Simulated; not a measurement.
# V$_{2}$H: settings compared

The input file (plane waves):

```yaml
crystal:
  lattice:
    - [2.818453, 0.0, 0.0]
    - [-1.409227, 2.440855, 0.0]
    - [0.0, 0.0, 4.587934]
  atoms:
    - { symbol: V, position: [0.6667, 0.3333, 0.803], spin: -2.3 }
    - { symbol: V, position: [0.3333, 0.6667, 0.254], spin: 2.2 }
    - { symbol: H, position: [0.0, 0.0, 0.027] }
kpoints:
  mp_grid: { grid: [7, 7, 4], shift: [0, 0, 0] }
magnetization:
  spin_polarized: true
scf:
  occupations: { method: fermi_dirac, width: 0.0107 }
hamiltonian:
  pseudopotentials: { kind: paw }
  xc: r2scan
  hubbard: { projectors: atomic, sites: [{ species: V, l: d, u_eff: 3.92 }] }
basis:
  ecutwfc: 500
output:
  forces: true
  stress: true
  eigenvalues: true
```

Launch command:

```bash
dft run input.yaml --threads 1 --pin off --max-ram 2560MiB --backend cpu --events-out ev --progress --plain --runs-dir out
```

Origin of the cell: a known structure type with other elements, at an estimated volume, so it need not be a known compound.

Output of this run (shortened):

```
SCF iter   1: F=—  HF=-5840.451169 eV  Δρ=3.91e-2  dr2=1.33e0  dr2_τ=4.87e-2  dr2_m=2.17e-1  M=-0.084 μB ∫|m|=5.262 μB
SCF iter   2: F=—  HF=-5841.936442 eV  Δρ=3.27e-2  dr2=7.47e-1  dr2_τ=7.64e-3  dr2_m=1.63e-1  M=0.009 μB ∫|m|=6.112 μB  defer=184  κ⁻¹=1.0e0(r=1)
SCF iter   3: F=—  HF=-5842.342240 eV  Δρ=2.33e-2  dr2=2.41e-1  dr2_τ=4.14e-3  dr2_m=4.55e-2  M=-0.123 μB ∫|m|=6.488 μB  defer=184  κ⁻¹=6.2e-1(r=2)
SCF iter   4: F=—  HF=-5842.775922 eV  Δρ=2.61e-2  dr2=4.67e-1  dr2_τ=5.47e-3  dr2_m=5.72e-2  M=0.124 μB ∫|m|=6.647 μB  defer=184  κ⁻¹=1.8e-1(r=3)
SCF iter   5: F=—  HF=-5843.000287 eV  Δρ=1.91e-2  dr2=1.74e-1  dr2_τ=1.20e-3  dr2_m=2.83e-2  M=0.119 μB ∫|m|=6.731 μB  defer=184  κ⁻¹=1.9e-3(r=4)
[… 31 lines left out …]
SCF iter  37: F=—  HF=-5843.310313 eV  Δρ=1.84e-5  dr2=3.53e-7  dr2_τ=3.53e-9  dr2_m=4.87e-8  M=-0.054 μB ∫|m|=6.919 μB  κ⁻¹=1.1e-5(r=8)
SCF iter  38: F=—  HF=-5843.310313 eV  Δρ=1.56e-5  dr2=2.46e-7  dr2_τ=2.38e-9  dr2_m=3.38e-8  M=-0.054 μB ∫|m|=6.919 μB  κ⁻¹=2.4e-4(r=8)
SCF iter  39: F=—  HF=-5843.310313 eV  Δρ=1.59e-5  dr2=2.58e-7  dr2_τ=2.49e-9  dr2_m=3.51e-8  M=-0.054 μB ∫|m|=6.919 μB  κ⁻¹=1.0e-5(r=8)
SCF iter  40: F=—  HF=-5843.310313 eV  Δρ=1.58e-5  dr2=2.66e-7  dr2_τ=2.51e-9  dr2_m=3.41e-8  M=-0.054 μB ∫|m|=6.919 μB  κ⁻¹=1.2e-4(r=8)
SCF iter  41: F=-5843.310313 eV  HF=-5843.310313 eV  Δρ=4.54e-6  dr2=1.75e-8  dr2_τ=1.95e-10  dr2_m=2.27e-9  M=-0.052 μB ∫|m|=6.919 μB
SCF 3 converged in 2 iterations: F = -5843.315781 eV  dr2 = 1.40e-10
SCF converged after 2 iterations
Magnetization: -0.0408 μB (13.4796 up, 13.5204 down)
Absolute magnetization: 6.9169 μB (∫|ρ↑−ρ↓|, with the PAW one-centre terms)
Spin contamination: 3.4085 ħ² per cell (⟨S²⟩ above its minimum at these occupations)
Per-site moments (μB) at R_I (Å): [(-2.228559, 0.793838), (2.220423, 0.796884), (-0.003875, 0.793838)]
Free energy (F): -5843.315781 eV
Harris-Foulkes:  -5843.315781 eV  (|F-HF|=5.46e-12)
Internal energy: -5843.315720 eV  (E = F + TS)
E sigma→0 (E₀):  -5843.315751 eV
Entropy (-TS):   -0.000061 eV (-0.020 meV/atom)
Fermi energy:    15.436292 eV
--- Per-component energies (eV) ---
  E_band       = -347.381324
  E_kinetic    = 696.469060
  E_local      = -2084.031269  (includes V_loc(G=0)·N_el)
  E_nonlocal   = -71.990879
  E_hartree    = 954.887878
  E_xc         = -262.997720
  E_vxc        = -383.650221  (∫ρ·V_xc dr)
  E_hubbard    = 4.535076  (on-site DFT+U / exact-exchange correction)
  E_vhub       = -9.120741  (the Hubbard potential's part of the band-sum identity)
  E_paw        = -2257.081187  (= ΣΔE_a)
  E_vpaw       = -431.320321  (= ΣTr[D̂ρ^β])
  E_aug_tail   = -0.000048  (compensation charges beyond the density's cutoff)
  E_vtau       = 26.487473  (kinetic-family band-sum trace: ∫τ·v_τ [+ j·A + Jᵃ·Aᵃ] dr)
  E_ewald      = -2822.575070
  E_core_change = -0.531562  (= ΣΔE_core)
[… 3 lines left out …]
--- Forces (eV/Å), atoms counted from 1 ---
  atom   1  V      0.007295    -0.004212    -1.720065
  atom   2  V      0.010630    -0.006138     1.692809
  atom   3  H     -0.017921     0.010346     0.027216
  max |Σ_I F_I| component: 4.05e-5 eV/Å
--- Stress (GPa, compression-positive) ---
       40.565956       0.020102       0.026864
        0.020101      40.589169      -0.015511
        0.026864      -0.015511      24.933039
  P = ⅓ Tr σ = 35.3627 GPa (353.627 kbar)
Occupation matrices written to <dir>
```

The same input was run again with these changes:

1. `scf.mixing.preconditioner` default → kerker; `scf.mixing.algorithm` default → anderson; `scf.mixing.beta` default → 0.1
2. `scf.n_extra_bands` default → 1
3. `scf.occupations.method` fermi_dirac → gaussian; `scf.occupations.width` 0.0107 → 0.2; `scf.eigensolver.kind` default → davidson
4. `kpoints.mp_grid.grid` [7, 7, 4] → [0, 7, 4]; `scf.max_iter` default → 80

| run | end | SCF iterations | P (GPa) | max force component (eV/Å) | moment (μB) | ΔE(σ→0) (meV/atom) |
| --- | --- | --- | --- | --- | --- | --- |
| base | converged | 49 | 35.36 | 1.720 | 0.04 | 0 |
| 1 | converged | 92 | 39.08 | 2.034 | 0.05 | 12.28 |
| 2 | converged | 43 | 35.36 | 1.720 | 0.04 | 0.00 |
| 3 | converged | 28 | 35.26 | 1.721 | 0.00 | 0.86 |
| 4 | input refused | 0 | – | – | – | – |

Energies are compared only where functional, datasets, charge and starting cell are the same.

Not properties of the system: run 3 (too coarse or loose: `scf.occupations.width` = 0.2).

Caveats of the base run: one start, so the magnetic state may not be the lowest; the given cell is far from equilibrium, with atoms too close or a volume far off; the k mesh is coarse if the cell is a metal.

Run 3: wide smearing.

The base run ran for 100 s on 1 thread of Intel(R) Xeon(R) 6975P-C (Granite Rapids), on a shared host, peak memory 0.82 GiB, from the program's own first density.
